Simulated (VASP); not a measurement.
VASP 6.6.1, PBE single-point calculation, BaO (strained rocksalt)

INCAR

```
ISMEAR = -1
EDIFF = 1E-7
SIGMA = 0.02
GGA = PE
NSW = 0
IBRION = -1
LWAVE = .FALSE.
LCHARG = .FALSE.
LASPH = .TRUE.
NELM = 120
ISIF = 2
ENCUT = 520
LREAL = .FALSE.
PREC = Accurate
NBANDS = 15
```

KPOINTS

```
KPOINTS created by Atomic Simulation Environment
0
Gamma
8 8 8
0 0 0
```

KPOINTS_OPT

```
special points
7
Reciprocal
0.0000000000 0.0000000000 0.0000000000 1
0.5000000000 0.0000000000 0.5000000000 1
0.6250000000 0.2500000000 0.6250000000 1
0.3750000000 0.3750000000 0.7500000000 1
0.5000000000 0.5000000000 0.5000000000 1
0.5000000000 0.2500000000 0.7500000000 1
0.0000000000 0.5000000000 0.5000000000 1
```

POSCAR

```
Ba O
 1.0000000000000000
     0.1025076155000000    2.7912920166999999    2.7912920166999999
     2.7912920166999999    0.1025076155000000    2.7912920166999999
     2.7912920166999999    2.7912920166999999    0.1025076155000000
 Ba  O
   1   1
Cartesian
  0.0000000000000000  0.0000000000000000  0.0000000000000000
  2.8425458244500001  2.8425458244500001  2.8425458244500001
```

VASP ran with the recommended PBE PAW datasets (16 valence electrons in the cell).

Command

```
mpirun -np 1 vasp_std
```

From OUTCAR

```
k-points           NKPTS =     65   k-points in BZ     NKDIM =     65   number of bands    NBANDS=     15

   NELECT =      16.0000    total number of electrons

   dimension x,y,z NGX =    30 NGY =   30 NGZ =   30
   dimension x,y,z NGXF=    60 NGYF=   60 NGZF=   60

  energy-cutoff  :      520.00
  volume of cell :       41.10
      direct lattice vectors                 reciprocal lattice vectors
     0.102507615  2.791292017  2.791292017    -0.189310633  0.182604646  0.182604646
     2.791292017  0.102507615  2.791292017     0.182604646 -0.189310633  0.182604646
     2.791292017  2.791292017  0.102507615     0.182604646  0.182604646 -0.189310633

 k-points in reciprocal lattice and weights: KPOINTS created by Atomic Simulation Env
   0.00000000  0.00000000  0.00000000       0.002
   0.12500000  0.00000000 -0.00000000       0.012
   0.25000000  0.00000000 -0.00000000       0.012
   0.37500000  0.00000000 -0.00000000       0.012
   0.50000000  0.00000000 -0.00000000       0.006
   0.12500000  0.12500000 -0.00000000       0.012
   0.25000000  0.12500000 -0.00000000       0.023
   0.37500000  0.12500000 -0.00000000       0.023
   ...

 E-fermi :   2.5119

 k-point     1 :       0.0000    0.0000    0.0000
  band No.  band energies     occupation
      1     -23.8297      2.00000
      2     -12.9977      2.00000
      3      -8.3369      2.00000
      4      -8.2290      2.00000
      5      -8.2290      2.00000
      6       1.6689      2.00000
      7       1.7158      2.00000
      8       1.7158      2.00000
      9       5.7419      0.00000
     10       6.4141      0.00000
     11       6.9623      0.00000
     12       6.9623      0.00000
     13       9.1647      0.00000
     14       9.1647      0.00000
     15      12.1313      0.00000

 k-point     2 :       0.1250    0.0000   -0.0000
  band No.  band energies     occupation
      1     -23.7857      2.00000
      2     -13.1119      2.00000
      3      -8.3397      2.00000
      4      -8.2960      2.00000
      5      -8.2590      2.00000
      6       1.3626      2.00000
      7       1.4343      2.00000
      8       1.5133      2.00000
      9       6.3902      0.00000
     10       6.6489      0.00000
     11       6.8839      0.00000
     12       7.3000      0.00000
     13       9.5708      0.00000
     14       9.5725      0.00000
     15      13.2085      0.00000

 k-point     3 :       0.2500    0.0000   -0.0000
  band No.  band energies     occupation
      1     -23.6764      2.00000
      2     -13.3915      2.00000
      3      -8.4527      2.00000
      4      -8.3374      2.00000
      5      -8.3298      2.00000
      6       0.7052      2.00000
      7       0.9274      2.00000
      8       1.0826      2.00000
      9       6.5857      0.00000
     10       7.5366      0.00000
     11       8.1516      0.00000
     12       8.2112      0.00000
     13      10.5695      0.00000
     14      10.5912      0.00000
     15      15.4580      0.00000

 k-point     4 :       0.3750    0.0000   -0.0000
  band No.  band energies     occupation
      1     -23.5623      2.00000
      2     -13.6760      2.00000
      3      -8.5855      2.00000
      4      -8.3981      2.00000
      5      -8.3416      2.00000
      6       0.1697      2.00000
      7       0.4938      2.00000
      8       0.7112      2.00000
      9       6.8264      0.00000
     10       8.6278      0.00000
     11       9.3042      0.00000
     12       9.8073      0.00000
     13      11.8008      0.00000
     14      11.9183      0.00000
     15      16.1732      0.00000

 k-point     5 :       0.5000    0.0000   -0.0000
  band No.  band energies     occupation
      1     -23.5135      2.00000
      2     -13.7952      2.00000
      3      -8.6358      2.00000
      4      -8.4258      2.00000
      5      -8.3435      2.00000
      6      -0.0309      2.00000
      7       0.3296      2.00000
      8       0.5703      2.00000
      9       7.0191      0.00000
     10       9.1533      0.00000
     11       9.8169      0.00000
     12      10.5516      0.00000
     13      12.7321      0.00000
     14      12.9504      0.00000
     15      15.2830      0.00000

 k-point     6 :       0.1250    0.1250   -0.0000
  band No.  band energies     occupation
      1     -23.7744      2.00000
      2     -13.1346      2.00000
      3      -8.4067      2.00000
      4      -8.3240      2.00000
      5      -8.2260      2.00000
      6       0.9893      2.00000
      7       1.6632      2.00000
      8       1.6923      2.00000
      9       6.0102      0.00000
     10       6.5351      0.00000
     11       7.2584      0.00000
     12       7.6093      0.00000
     13       9.3854      0.00000
     14       9.9868      0.00000
     15      13.4161      0.00000

 k-point     7 :       0.2500    0.1250   -0.0000
  band No.  band energies     occupation
      1     -23.6900      2.00000
      2     -13.3163      2.00000
      3      -8.5194      2.00000
      4      -8.4302      2.00000
      5      -8.3065      2.00000
      6       0.6199      2.00000
      7       1.3768      2.00000
      8       1.4740      2.00000
      9       5.8812      0.00000
     10       7.3310      0.00000
     11       8.0085      0.00000
     12       8.4658      0.00000
     13      10.0040      0.00000
     14      10.8149      0.00000
     15      15.2211      0.00000

 k-point     8 :       0.3750    0.1250   -0.0000
  band No.  band energies     occupation
      1     -23.5780      2.00000
      2     -13.5575      2.00000
      3      -8.6471      2.00000
      4      -8.5149      2.00000
      5      -8.4389      2.00000
      6       0.4496      2.00000
      7       0.8395      2.00000
      8       1.0423      2.00000
      9       6.3542      0.00000
     10       8.0991      0.00000
     11       9.0608      0.00000
     12       9.7508      0.00000
     13      11.3043      0.00000
     14      11.7571      0.00000
     15      16.3137      0.00000

 k-point     9 :       0.5000    0.1250   -0.0000
  band No.  band energies     occupation
      1     -23.5047      2.00000
      2     -13.7154      2.00000
      3      -8.7260      2.00000
      4      -8.6113      2.00000
      5      -8.4518      2.00000
      6       0.2816      2.00000
      7       0.5768      2.00000
      8       0.7701      2.00000
      9       7.0019      0.00000
     10       8.4521      0.00000
     11       9.5558      0.00000
     12      10.7586      0.00000
     13      12.5504      0.00000
     14      12.9272      0.00000
     15      15.3680      0.00000

 k-point    10 :      -0.3750    0.1250    0.0000
  band No.  band energies     occupation
      1     -23.5172      2.00000
      2     -13.6904      2.00000
      3      -8.7435      2.00000
      4      -8.5916      2.00000
      5      -8.3914      2.00000
      6       0.1869      2.00000
      7       0.4630      2.00000
      8       1.0253      2.00000
      9       6.8831      0.00000
     10       8.7290      0.00000
     11       9.0109      0.00000
     12      10.3963      0.00000
     13      12.1378      0.00000
     14      13.1523      0.00000
     15      15.4088      0.00000

 k-point    11 :      -0.2500    0.1250    0.0000
  band No.  band energies     occupation
      1     -23.6071      2.00000
      2     -13.4988      2.00000
      3      -8.6493      2.00000
      4      -8.4800      2.00000
      5      -8.3208      2.00000
      6       0.4013      2.00000
      7       0.6033      2.00000
      8       1.4255      2.00000
      9       6.4314      0.00000
     10       7.8864      0.00000
     11       8.2687      0.00000
     12       9.3970      0.00000
     13      11.2899      0.00000
     14      11.3609      0.00000
     15      16.5917      0.00000

 k-point    12 :      -0.1250    0.1250    0.0000
  band No.  band energies     occupation
      1     -23.7179      2.00000
      2     -13.2598      2.00000
      3      -8.4665      2.00000
      4      -8.3545      2.00000
      5      -8.2849      2.00000
      6       0.8589      2.00000
      7       0.9938      2.00000
      8       1.6534      2.00000
      9       6.3826      0.00000
     10       6.9707      0.00000
     11       7.2740      0.00000
     12       8.2817      0.00000
     13       9.9775      0.00000
     14      10.3514      0.00000
     15      14.6981      0.00000

 k-point    13 :       0.2500    0.2500   -0.0000
  band No.  band energies     occupation
      1     -23.6406      2.00000
      2     -13.3209      2.00000
      3      -8.6905      2.00000
      4      -8.5458      2.00000
      5      -8.5236      2.00000
      6       0.6540      2.00000
      7       1.7022      2.00000
      8       1.7243      2.00000
      9       4.9983      0.00000
     10       7.5097      0.00000
     11       8.9007      0.00000
     12       9.2333      0.00000
     13       9.9839      0.00000
     14      11.1547      0.00000
     15      16.2740      0.00000

 ...

  Total        1.4936573      1.4936573      1.4936573     -0.3669504     -0.3669504     -0.3669504
  in kB       58.2253527     58.2253527     58.2253527    -14.3043643    -14.3043643    -14.3043643
  external PRESSURE =      58.2253527 kB  Pullay stress =       0.0000000 kB

 POSITION                                       TOTAL-FORCE (eV/Angst)
 -----------------------------------------------------------------------------------
      0.00000      0.00000      0.00000         0.000000     -0.000000      0.000000
      2.84255      2.84255      2.84255        -0.000000      0.000000     -0.000000
 -----------------------------------------------------------------------------------
    total drift:                                0.000000      0.000000      0.000000

  FREE ENERGIE OF THE ION-ELECTRON SYSTEM (eV)
  ---------------------------------------------------
  free  energy   TOTEN  =       -11.7336389140 eV

  energy  without entropy=      -11.7336389140  energy(sigma->0) =      -11.73363891
```

```yaml
gap_between_bands_v_and_c: 1.85 eV
least_direct_gap: 1.85 eV
pressure: 5.8 GPa
```

Band v is the last that the valence electrons fill when counted band by band, and c is the next.

The run took about 40 s on one core of a shared host (Intel Xeon Platinum 8488C) and held 0.22 GiB at most.
